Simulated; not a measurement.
**Notes on FeN**

```
Fe N
1.0
     0.00000    2.29827    2.29827
     2.29827    0.00000    2.29827
     2.29827    2.29827    0.00000
Fe N
1 1
Direct
  0.00000 0.00000 0.00000
  0.25000 0.25000 0.25000
```

Single point with LDA, with U_eff = 3.31 eV on Fe d (all-electron-ortho-atomic projectors), collinear spin. Cutoff 420 eV, PAW datasets, 9×9×9 Γ-centred k mesh, fermi-dirac filling (width 0.0118 eV).

Magnetic state (reached from a saved solution, and it need not be the lowest): Fe1 up.

Q: What does the stress say?

A: The pressure is -13.5 GPa (compression positive), so with the atoms held at these fractions the cell would first shrink.

Q: Describe some of the short contacts.

A: Fe–N at 1.99 Å: least valence density 0.70 e/Å³ and ELF 0.27 there. These are pseudo-fields; inside the PAW spheres they differ from the all-electron ones.

Q: Are the atoms at rest?

A: The forces vanish by the symmetry of the sites.

Q: Which element gives electrons and which takes them?

A: Bader charges in e: Fe +1.34, N -1.34. In the mean Fe gives up most and N takes most.

Q: How large are the moments?

A: Fe1 +3.79 μB of spin moment in Bader basins; net size 4.14 μB a cell.

Q: What happens at the Fermi level?

A: It is a metal, with about 1.3 states/eV a cell as the mean within 0.25 eV of the Fermi level, mostly N p (48 %) and Fe d (47 %).

Origin: a known structure type with other elements, at an estimated volume, so it need not be a known compound. Caveats: another magnetic order, which this cell may not hold, can open a gap; atoms or cell far from equilibrium.

Time and hardware: the run behind this (2 atoms in its input) needed 20 s of wall time on one thread (processor not recorded). Command: `dft run input.yaml --threads 1 --pin off --max-ram 2560MiB --backend cpu --events-out ev --progress --plain --runs-dir out`. The program was a development build.
